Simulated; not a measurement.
Elements on the sites of an ideal rock salt lattice, at a guessed lattice constant:

```
C Al Ti Ta W
1.0
    -4.36405    4.36405    0.00000
    -4.36405    0.00000    4.36405
     0.00000    4.36405    4.36405
C Al Ti Ta W
8 2 2 2 2
Direct
  0.75000 0.75000 0.75000
  0.25000 0.75000 0.75000
  0.75000 0.25000 0.75000
  0.75000 0.75000 0.25000
  0.25000 0.25000 0.75000
  0.25000 0.75000 0.25000
  0.75000 0.25000 0.25000
  0.25000 0.25000 0.25000
  0.00000 0.00000 0.50000
  0.50000 0.50000 0.50000
  0.50000 0.50000 0.00000
  0.00000 0.50000 0.50000
  0.50000 0.00000 0.00000
  0.50000 0.00000 0.50000
  0.00000 0.00000 0.00000
  0.00000 0.50000 0.00000
```

Cell and atoms were relaxed without symmetry on coarser meshes and computed once more. The calculation used DFT PBE, scalar-relativistic, plane waves, PAW.

Settings: cutoff 420 eV, Γ-centred mesh 6×7×7 on the computed 16-atom cell, Gaussian smearing of 0.10 eV; no spin polarisation.

The relaxation ran on 3×3×3 k points with a smearing of 0.1 eV, from sites shaken by 0.02 Å.

**Question.** What does the relaxation give?

**Answer.** A volume of 10.36 Å³/atom and no gap on the mesh. It lies 0.26 eV/atom below the elements' standard states (static lattices, no corrections for gases). The atoms leave their sites by 0.02 Å (root mean square) and 0.03 Å at most, and the cell stretches by up to 0.6 % at fixed volume.

```xyz
16
Lattice="-4.3543 4.3427 -0.0066 -4.3543 -0.0066 4.3411 0.0277 4.3637 4.3621" Properties=species:S:1:pos:R:3 pbc="T T T"
C    -6.5365    6.5406    6.5122
C    -4.3277    4.3319    6.5231
C    -4.3570    6.5186    4.3416
C    -6.5173    4.3623    4.3302
C    -2.1913    4.3376    4.3770
C    -4.3517    2.1812    4.3657
C    -4.3809    4.3679    2.1841
C    -2.1721    2.1594    2.1951
Al    0.0000    2.1818    2.1866
Al   -4.3543    4.3498    4.3536
Ti   -4.3406    6.5319    6.5346
Ti   -2.1771    2.1788    4.3570
Ta   -2.1635    6.5351    4.3641
Ta   -2.1772    4.3533    2.1829
W     0.0138    4.3640    4.3673
W    -2.1634    4.3606    6.5382
```

The final mesh leaves forces up to 0.10 eV/Å and stresses up to 0.8 GPa: the relaxation ran on a coarser mesh, so the cell's shape, its bonds and its energy belong partly to that mesh.

Spin-orbit coupling is left out, which matters for the bands of heavy elements.

Cost: 2 runs of about 2.9 core-minutes in all (earlier runs that led there not counted), on Intel Xeon 6975P-C (Granite Rapids) (shared hosts).